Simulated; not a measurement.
Computed with DFT PBE, scalar-relativistic, plane waves, PAW. All cells share a 420 eV cutoff and Γ-centred k meshes spaced at most about 0.3 Å⁻¹ (about 0.25 or finer for metals, 2π included). Spin is collinear in cells that carry moments; the others ran without spin or lost their moments.

Each guess is relaxed in cell and atoms at zero pressure, on a coarse mesh first where it starts far from rest and then on a converged one. The steps can't lower the symmetry of the start, but it can rise. Energies are static (0 K, no zero-point motion).

Two unrelaxed guesses for Al₂V₃N₅:

A. (collinear spin from parallel moments)

```
CELL_PARAMETERS angstrom
3.09694 0.00000 0.00000
-1.54847 2.68203 0.00000
0.00000 0.00000 14.96054
ATOMIC_POSITIONS crystal
Al 0.66667 0.33333 0.90000
Al 0.66667 0.33333 0.10000
V 0.66667 0.33333 0.70000
V 0.66667 0.33333 0.30000
V 0.66667 0.33333 0.50000
N 0.33333 0.66667 0.80000
N 0.33333 0.66667 0.00000
N 0.33333 0.66667 0.20000
N 0.33333 0.66667 0.40000
N 0.33333 0.66667 0.60000
```

B. (collinear spin from parallel moments)

```
CELL_PARAMETERS angstrom
-1.63782 1.63782 11.58114
1.63782 -1.63782 11.58114
1.63782 1.63782 -11.58114
ATOMIC_POSITIONS crystal
Al 0.70000 0.70000 0.00000
Al 0.30000 0.30000 0.00000
V 0.90000 0.90000 0.00000
V 0.50000 0.50000 0.00000
V 0.10000 0.10000 0.00000
N 0.00000 0.00000 0.00000
N 0.60000 0.60000 0.00000
N 0.20000 0.20000 0.00000
N 0.80000 0.80000 0.00000
N 0.40000 0.40000 0.00000
```

Question: Do they relax into the same structure? If not, which is lower?

Answer: No. B ends lower, by 122 meV/atom. A: P-6m2 at 12.4 Å³/atom → P-6m2 at 8.7 Å³/atom; B: I4/mmm at 12.4 Å³/atom → I4/mmm at 8.7 Å³/atom. Counting N atoms around Al and V (those within 1.25 times the shortest such distance or 1.15 times the sum of covalent radii, 1.27 where that leaves under three), the end of A and the end of B both have Al 6, V 6. End of A. Conventional cell: a = 2.781 Å, c = 13.037 Å. Al is surrounded by 6 N at 2.05–2.06 Å, 1 Al at 2.58 Å and 1 V at 2.60 Å; around V on a site of symmetry 3m lie 6 N at 2.07–2.08 Å, 1 Al at 2.60 Å and 7 V at 2.63–2.78 Å; N on a site of symmetry 3m is surrounded by 3 Al at 2.05 Å and 3 V at 2.08 Å; 3 more sites not described. End of B. Conventional cell: a = 2.889 Å, c = 20.817 Å. Around Al lie 6 N at 2.04 Å, 8 Al at 2.89 Å and 4 V at 3.01 Å; V on a site of symmetry 4mm has 5 N at 1.97–2.05 Å, 1 N at 2.21 Å, 8 V at 2.84–2.89 Å and 4 Al at 3.01 Å; N on a site of symmetry 4/mmm is surrounded by 6 V at 1.97–2.04 Å; 3 more sites not described.

Ends held by symmetry can be saddle points. Another magnetic order may lie lower.
